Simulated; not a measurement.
# MnH: the cost of one run

Method: DFT PBEsol, scalar-relativistic, plane waves, PAW.

## 1. The starting structure

The structure is cubic, space group Fm-3m (No. 225). Conventional cell: a = 3.670 Å, b = 3.670 Å, c = 3.670 Å, α = 90.00°, β = 90.00°, γ = 90.00°. Around Ni (site symmetry m-3m) lie 6 H at 1.83 Å. H (site symmetry m-3m) has 6 Ni at 1.83 Å as nearest neighbours.

As a file:

```
Ni H
1.0
     0.00000    1.83496    1.83496
     1.83496    0.00000    1.83496
     1.83496    1.83496    0.00000
Ni H
1 1
Direct
  0.00000 0.00000 0.00000
  0.50000 0.50000 0.50000
```

It goes back to an entry of the Materials Project.

This cell was relaxed beforehand with the same method: volume 6.18 Å³/atom, gap on the mesh none (metal).

## 2. Swap Ni → Mn

MnH starts from the relaxed positions of NiH, with all lengths scaled by 1.058 from the atoms' radii. Atoms that may carry a moment start with parallel spins.

## 3. A first look at the start (MnH)

Contents of input.yaml:

```yaml
crystal:
  lattice:
    - [0.0, 1.9416035114, 1.9416035114]
    - [1.9416035114, 0.0, 1.9416035114]
    - [1.9416035114, 1.9416035114, 0.0]
  atoms:
    - { symbol: Mn, position: [0.0, 0.0, 0.0], spin: 4.0 }
    - { symbol: H, position: [0.5, 0.5, 0.5] }
basis:
  ecutwfc: 420
kpoints:
  mp_grid: { grid: [8, 8, 8] }
hamiltonian:
  xc: pbesol
scf:
  occupations: { method: gaussian, width: 0.1 }
  lower_state_search: "off"
output:
  forces: true
  stress: true
  eigenvalues: true
  populations: true
magnetization:
  spin_polarized: true
```

What time and memory should one allow on 1 thread of an x86-64 CPU, shared host?

About 5.1 s, with a peak of 0.33 GiB.
